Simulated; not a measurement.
**Relaxing Bi₃Pd**

All numbers below come from an electronic-structure code, DFT PBE, scalar-relativistic, plane waves, PAW. Cutoff 420 eV, Γ-centred k mesh, Gaussian smearing, no spin polarisation in the final step.

A relaxed cell is given with its space group left out.

```
CELL_PARAMETERS angstrom
0.00000 3.78042 3.78042
3.78042 0.00000 3.78042
3.78042 3.78042 0.00000
ATOMIC_POSITIONS crystal
Bi 0.50000 0.50000 0.50000
Bi 0.25000 0.25000 0.25000
Bi 0.75000 0.75000 0.75000
Pd 0.00000 0.00000 0.00000
```

Energies over the elements count from the elements' standard structures at the same level, with no empirical corrections.

**Question.** What space group does it have?

**Answer.** Fm-3m (No. 225). Conventional cell: a = 7.561 Å. Around Bi on Wyckoff site b (1 atom of the primitive cell) lie 8 Bi at 3.27 Å and 6 Pd at 3.78 Å; around Bi on Wyckoff site c (2 atoms of the primitive cell) lie 4 Bi at 3.27 Å, 4 Pd at 3.27 Å and 6 Bi at 3.78 Å; Pd has 8 Bi at 3.27 Å and 6 Bi at 3.78 Å.

**Question.** How far does it lie from the elements in energy?

**Answer.** 0.14 eV/atom.

**Question.** Is it a metal?

**Answer.** Yes, bands cross the Fermi level on the 10×10×10 mesh.

The final run used a 10×10×10 mesh on its 4-atom cell and 0.10 eV smearing. For metals, differences of a few meV/atom aren't resolved. Spin–orbit coupling is left out. The cell came from a trial start, so Bi₃Pd may not exist in this structure.

Cost: 3 runs of about 0.65 core-minutes in all, on Intel Xeon Processor @ 2.70GHz (shared hosts).